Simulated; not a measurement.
# TiTe2 (fluorite): a single-point run

Aim: a sound single-point run of TiTe2 (fluorite). The structure is shown as the input types it.

Program: an electronic-structure code. Level of theory: DFT PBE, scalar-relativistic, plane waves, PAW. These are calculated values, not measurements.

1 further run of the same task is left out (set aside as unsound or not needed). Runs told in other sessions of the task aren't counted.

### Step 1. Starting point

It takes space group Fm-3m (No. 225, cubic). The conventional cell has a = 6.886 Å, b = 6.886 Å, c = 6.886 Å, α = 90.00°, β = 90.00°, γ = 90.00°. Around Ti (site symmetry m-3m) lie 8 Te at 2.98 Å. Te (site symmetry -43m) is surrounded by 4 Ti at 2.98 Å.

Structure file:

```cif
data_structure
_symmetry_space_group_name_H-M 'P 1'
_symmetry_Int_Tables_number 1
_cell_length_a 4.8689
_cell_length_b 4.8689
_cell_length_c 4.8689
_cell_angle_alpha 60.000
_cell_angle_beta 60.000
_cell_angle_gamma 60.000
_cell_volume 81.62
loop_
_atom_site_label
_atom_site_type_symbol
_atom_site_fract_x
_atom_site_fract_y
_atom_site_fract_z
_atom_site_occupancy
Ti1 Ti 0.00000 0.00000 0.00000 1
Te1 Te 0.25000 0.25000 0.25000 1
Te2 Te 0.75000 0.75000 0.75000 1
```

### Step 2. Input and run

File input.yaml:

```yaml
crystal:
  lattice:
    - [0.0, 3.4428591255, 3.4428591255]
    - [3.4428591255, 0.0, 3.4428591255]
    - [3.4428591255, 3.4428591255, 0.0]
  atoms:
    - { symbol: Ti, position: [0.0, 0.0, 0.0] }
    - { symbol: Te, position: [0.25, 0.25, 0.25] }
    - { symbol: Te, position: [0.75, 0.75, 0.75] }
basis:
  ecutwfc: 420
  ecutrho_ratio: 2
kpoints:
  mp_grid: { grid: [10, 10, 10] }
hamiltonian:
  xc: pbe
scf:
  occupations: { method: gaussian, width: 0.05 }
  max_iter: 100
output:
  forces: true
  stress: true
```

Started as:

```console
dft run input.yaml --threads 2 --pin off --max-ram 2662MiB --backend cpu --events-out ev --progress --plain --runs-dir out
```

Q: Will this input give a usable result? If not, why, and what should change?

The run converged and reported no error, with warnings (cutoff below recommended). Its log warns: «basis.ecutrho_ratio = 2 (ecutrho = 840 eV) is below the records' recommended 1680 eV»

Look at the input: basis.ecutrho_ratio is 2. The risk: density grid too coarse. The run converged, but that does not make its result sound.

Run again and compare: set basis.ecutrho_ratio to 4.

Timing: of two timed runs behind this (inputs of 3 atoms), the shorter took 3.1 s of wall time and the longer 4.5 s, on 2 threads of Arm Neoverse V2. Among them: PBE single point, 3.1 s. The hosts were shared with other jobs. The program was a development build.
